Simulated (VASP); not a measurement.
The system is Pt2SeS.

```xyz
4
Lattice="4.4159 0.0000 0.0000 -2.2080 3.8243 0.0000 0.0000 0.0000 4.6367" Properties=species:S:1:pos:R:3 pbc="T T T"
Pt    0.0000    2.5495    0.0000
Pt    2.2080    1.2748    0.0000
Se    0.0000    0.0000    0.0000
S     0.0000    0.0000    2.3184
```

The cell was built by a generator and needn't be a form met in nature.

| Item | Value |
| --- | --- |
| Program | VASP 6.6.1 |
| Task | relaxation of cell and atoms |
| Functional | PBE |
| Potentials or basis | VASP PAW PBE potentials, release 64 (Pt, Se, S) |
| Cutoff | 600 eV |
| k mesh | 7 × 7 × 6 |
| Occupations | gaussian, width 0.05 eV |
| Spin | no spin polarisation |

At the start: pressure 16.8 GPa; volume 19.58 Å³/atom.

Where does the relaxation end?

Over 11 steps the energy falls by 133.4 meV/atom and the volume is 22.62 Å³/atom (+15.6 %); space group P6/mmm (No. 191, to 0.05 Å).

The path:
| step | energy change (eV) | largest force (eV/Å) | pressure (GPa) | volume (Å³) |
| --- | --- | --- | --- | --- |
| 1 | 0.0000 | 0.0000 | 16.84 | 78.30 |
| 2 | 0.0664 | 0.0000 | -9.21 | 103.99 |
| 3 | -0.4971 | 0.0000 | 0.00 | 89.18 |
| 4 | -0.4976 | 0.0000 | 0.31 | 88.89 |
| 5 | -0.4975 | 0.0000 | 0.54 | 88.66 |
| 6 | -0.5309 | 0.0000 | 0.30 | 89.83 |
| 7 | -0.5324 | 0.0000 | 0.19 | 90.52 |
| 8 | -0.5334 | 0.0000 | 0.22 | 90.25 |
| 9 | -0.5334 | 0.0000 | 0.21 | 90.28 |
| 10 | -0.5335 | 0.0000 | -0.21 | 90.70 |
| 11 | -0.5336 | 0.0000 | 0.00 | 90.49 |

Final structure:
```
Pt Se S
1.0
     4.59552    0.00000    0.00000
    -2.29776    3.97983    0.00000
     0.00000    0.00000    4.94786
Pt Se S
2 1 1
Direct
  0.33333 0.66667 0.00000
  0.66667 0.33333 0.00000
  0.00000 0.00000 0.00000
  0.00000 0.00000 0.50000
```

Caveat: the volume moved by over 15 % at a fixed basis, so the end points are rough.

The PBE cell relaxation behind this (4 atoms in its input) took 6.7 min of wall time on one MPI rank of Intel Xeon Platinum 8488C (Sapphire Rapids). The command was `mpirun -np 1 vasp_std > vasp.out`. The host was shared with other jobs.
